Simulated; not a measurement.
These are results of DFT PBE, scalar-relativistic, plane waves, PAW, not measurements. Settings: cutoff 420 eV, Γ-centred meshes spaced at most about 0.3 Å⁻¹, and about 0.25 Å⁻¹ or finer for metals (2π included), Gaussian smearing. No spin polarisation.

All energies are static (0 K, no zero-point motion).

Question: Order these relaxed structures of Cd₃SeS₂ by energy, lowest first, with the energy over the lowest of them.
A.

```cif
data_structure
_symmetry_space_group_name_H-M 'Imm2'
_symmetry_Int_Tables_number 44
_cell_length_a 4.2532
_cell_length_b 12.7691
_cell_length_c 6.0091
_cell_angle_alpha 90.000
_cell_angle_beta 90.000
_cell_angle_gamma 90.000
_cell_volume 326.35
loop_
_atom_site_label
_atom_site_type_symbol
_atom_site_symmetry_multiplicity
_atom_site_Wyckoff_symbol
_atom_site_fract_x
_atom_site_fract_y
_atom_site_fract_z
_atom_site_occupancy
Cd1 Cd 4 d 0.50000 0.32810 0.75728 1
Cd2 Cd 2 b 0.50000 0.00000 0.73507 1
Se1 Se 2 a 0.00000 0.00000 0.00208 1
S1 S 4 d 0.50000 0.16788 0.49915 1
```

B.

```cif
data_structure
_symmetry_space_group_name_H-M 'P-4m2'
_symmetry_Int_Tables_number 115
_cell_length_a 4.1661
_cell_length_b 4.1661
_cell_length_c 10.8006
_cell_angle_alpha 90.000
_cell_angle_beta 90.000
_cell_angle_gamma 90.000
_cell_volume 187.46
loop_
_atom_site_label
_atom_site_type_symbol
_atom_site_symmetry_multiplicity
_atom_site_Wyckoff_symbol
_atom_site_fract_x
_atom_site_fract_y
_atom_site_fract_z
_atom_site_occupancy
Cd1 Cd 1 b 0.50000 0.50000 0.00000 1
Cd2 Cd 1 a 0.00000 0.00000 0.00000 1
Cd3 Cd 1 c 0.50000 0.50000 0.50000 1
Se1 Se 1 d 0.00000 0.00000 0.50000 1
S1 S 2 g 0.00000 0.50000 0.14403 1
```

Answer: A (0 meV/atom), B (404 meV/atom). Forms: A Imm2; B P-4m2. Counting S or Se atoms around Cd (for each partner element, those within 1.25 times its shortest distance or 1.15 times the sum of covalent radii, where it is the nearest in units of that sum or under 1.3): A has Cd 4; B has Cd 4. Both come from invented guesses.

No dispersion correction is applied, so the spacing and binding between layers, chains or molecules are poorly described (P-4m2), and this can change margins and order among such cells. Cells relaxed within their symmetry can be saddle points. Some structure types and database cells were kept out of the candidates from the start, so a known form may be missing.
